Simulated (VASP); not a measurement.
# GaN: molecular dynamics at constant pressure, by LANGEVIN_GAMMA_L and PMASS

GaN, F-43m (no. 216), 216 atoms in the cell. PBE, molecular dynamics; PAW potentials Ga, N (PBE set).

| LANGEVIN_GAMMA_L | PMASS | Mean volume (Å³/atom) | Mean temperature of atoms and cell together (K) | Standard error of the mean temperature (K) | Relative fluctuation of the kinetic energy | Canonical value of that fluctuation |
|---|---|---|---|---|---|---|
| 5 | 5 | 12.240 | 694 | 3.3 | 0.050 | 0.056 |
| 5 | 100 | 12.241 | 695 | 3.1 | 0.051 | 0.056 |
| 5 | 1000 | 12.241 | 696 | 2.8 | 0.050 | 0.056 |
| 5 | 10000 | 12.241 | 696 | 3.0 | 0.051 | 0.056 |
| 1 | 500 | 12.241 | 696 | 2.2 | 0.051 | 0.056 |
| 50 | 500 | 12.242 | 695 | 2.9 | 0.051 | 0.056 |

Limits: the forces come from a machine-learned force field (ML_FF) trained on 32 atoms, 2x2x2 mesh in a run that isn't shown, not from a calculation at each step.

## Input of the first row

INCAR:
```
SYSTEM = GaN
  IBRION = 0
  ISIF = 3
  ISYM = 0
  LANGEVIN_GAMMA = 5 5
  LANGEVIN_GAMMA_L = 5
  MDALGO = 3
  ML_LMLFF = .TRUE.
  ML_MODE = run
  ML_OUTBLOCK = 10
  NSW = 20000
  PMASS = 5
  POTIM = 1.0
  RANDOM_SEED = 907156 0 0
  TEBEG = 700
  TEEND = 700
```

KPOINTS:
```
k-points
0
Gamma
  1 1 1
```

POSCAR:
```
GaN
1.0
   13.5210036450      0.0000000000      0.0000000000
    0.0000000000     13.5210036450      0.0000000000
    0.0000000000      0.0000000000     13.5210036450
Ga N
108 108
Direct
    0.0000000000      0.0000000000      0.0000000000
    0.0000000000      0.0000000000      0.3333333333
    0.0000000000      0.0000000000      0.6666666667
    0.0000000000      0.3333333333      0.0000000000
    0.0000000000      0.3333333333      0.3333333333
    0.0000000000      0.3333333333      0.6666666667
    0.0000000000      0.6666666667      0.0000000000
    0.0000000000      0.6666666667      0.3333333333
    0.0000000000      0.6666666667      0.6666666667
    0.3333333333      0.0000000000      0.0000000000
    0.3333333333      0.0000000000      0.3333333333
    0.3333333333      0.0000000000      0.6666666667
    0.3333333333      0.3333333333      0.0000000000
    0.3333333333      0.3333333333      0.3333333333
    0.3333333333      0.3333333333      0.6666666667
    0.3333333333      0.6666666667      0.0000000000
    0.3333333333      0.6666666667      0.3333333333
    0.3333333333      0.6666666667      0.6666666667
    0.6666666667      0.0000000000      0.0000000000
    0.6666666667      0.0000000000      0.3333333333
    0.6666666667      0.0000000000      0.6666666667
    0.6666666667      0.3333333333      0.0000000000
    0.6666666667      0.3333333333      0.3333333333
    0.6666666667      0.3333333333      0.6666666667
    0.6666666667      0.6666666667      0.0000000000
    0.6666666667      0.6666666667      0.3333333333
    0.6666666667      0.6666666667      0.6666666667
    0.0000000000      0.1666666667      0.1666666667
    0.0000000000      0.1666666667      0.5000000000
    0.0000000000      0.1666666667      0.8333333333
    0.0000000000      0.5000000000      0.1666666667
    0.0000000000      0.5000000000      0.5000000000
    0.0000000000      0.5000000000      0.8333333333
    0.0000000000      0.8333333333      0.1666666667
    0.0000000000      0.8333333333      0.5000000000
    0.0000000000      0.8333333333      0.8333333333
    0.3333333333      0.1666666667      0.1666666667
    0.3333333333      0.1666666667      0.5000000000
    0.3333333333      0.1666666667      0.8333333333
    0.3333333333      0.5000000000      0.1666666667
    0.3333333333      0.5000000000      0.5000000000
    0.3333333333      0.5000000000      0.8333333333
    0.3333333333      0.8333333333      0.1666666667
    0.3333333333      0.8333333333      0.5000000000
    0.3333333333      0.8333333333      0.8333333333
    0.6666666667      0.1666666667      0.1666666667
    0.6666666667      0.1666666667      0.5000000000
    0.6666666667      0.1666666667      0.8333333333
    0.6666666667      0.5000000000      0.1666666667
    0.6666666667      0.5000000000      0.5000000000
    0.6666666667      0.5000000000      0.8333333333
    0.6666666667      0.8333333333      0.1666666667
    0.6666666667      0.8333333333      0.5000000000
    0.6666666667      0.8333333333      0.8333333333
    0.1666666667      0.0000000000      0.1666666667
    0.1666666667      0.0000000000      0.5000000000
    0.1666666667      0.0000000000      0.8333333333
    0.1666666667      0.3333333333      0.1666666667
    0.1666666667      0.3333333333      0.5000000000
    0.1666666667      0.3333333333      0.8333333333
    0.1666666667      0.6666666667      0.1666666667
    0.1666666667      0.6666666667      0.5000000000
    0.1666666667      0.6666666667      0.8333333333
    0.5000000000      0.0000000000      0.1666666667
    0.5000000000      0.0000000000      0.5000000000
    0.5000000000      0.0000000000      0.8333333333
    0.5000000000      0.3333333333      0.1666666667
    0.5000000000      0.3333333333      0.5000000000
    0.5000000000      0.3333333333      0.8333333333
[... 95 lines left out ...]
    0.2500000000      0.0833333333      0.7500000000
    0.2500000000      0.4166666667      0.0833333333
    0.2500000000      0.4166666667      0.4166666667
    0.2500000000      0.4166666667      0.7500000000
    0.2500000000      0.7500000000      0.0833333333
    0.2500000000      0.7500000000      0.4166666667
    0.2500000000      0.7500000000      0.7500000000
    0.5833333333      0.0833333333      0.0833333333
    0.5833333333      0.0833333333      0.4166666667
    0.5833333333      0.0833333333      0.7500000000
    0.5833333333      0.4166666667      0.0833333333
    0.5833333333      0.4166666667      0.4166666667
    0.5833333333      0.4166666667      0.7500000000
    0.5833333333      0.7500000000      0.0833333333
    0.5833333333      0.7500000000      0.4166666667
    0.5833333333      0.7500000000      0.7500000000
    0.9166666667      0.0833333333      0.0833333333
    0.9166666667      0.0833333333      0.4166666667
    0.9166666667      0.0833333333      0.7500000000
    0.9166666667      0.4166666667      0.0833333333
    0.9166666667      0.4166666667      0.4166666667
    0.9166666667      0.4166666667      0.7500000000
    0.9166666667      0.7500000000      0.0833333333
    0.9166666667      0.7500000000      0.4166666667
    0.9166666667      0.7500000000      0.7500000000
    0.2500000000      0.2500000000      0.2500000000
    0.2500000000      0.2500000000      0.5833333333
    0.2500000000      0.2500000000      0.9166666667
    0.2500000000      0.5833333333      0.2500000000
    0.2500000000      0.5833333333      0.5833333333
    0.2500000000      0.5833333333      0.9166666667
    0.2500000000      0.9166666667      0.2500000000
    0.2500000000      0.9166666667      0.5833333333
    0.2500000000      0.9166666667      0.9166666667
    0.5833333333      0.2500000000      0.2500000000
    0.5833333333      0.2500000000      0.5833333333
    0.5833333333      0.2500000000      0.9166666667
    0.5833333333      0.5833333333      0.2500000000
    0.5833333333      0.5833333333      0.5833333333
    0.5833333333      0.5833333333      0.9166666667
    0.5833333333      0.9166666667      0.2500000000
    0.5833333333      0.9166666667      0.5833333333
    0.5833333333      0.9166666667      0.9166666667
    0.9166666667      0.2500000000      0.2500000000
    0.9166666667      0.2500000000      0.5833333333
    0.9166666667      0.2500000000      0.9166666667
    0.9166666667      0.5833333333      0.2500000000
    0.9166666667      0.5833333333      0.5833333333
    0.9166666667      0.5833333333      0.9166666667
    0.9166666667      0.9166666667      0.2500000000
    0.9166666667      0.9166666667      0.5833333333
    0.9166666667      0.9166666667      0.9166666667
```

Commands:
```
cat potpaw_PBE.64/Ga/POTCAR potpaw_PBE.64/N/POTCAR > POTCAR
cp ../ML_FF ML_FF
mpirun -np 8 vasp_std > vasp.out
```

Changes of the last row against the first:
```
- LANGEVIN_GAMMA_L = 5
- PMASS = 5
+ LANGEVIN_GAMMA_L = 50
+ PMASS = 500
```

VASP 6.6.1 took 98 s on 8 cores (AMD EPYC 9R45 (Zen 5)), a shared host.
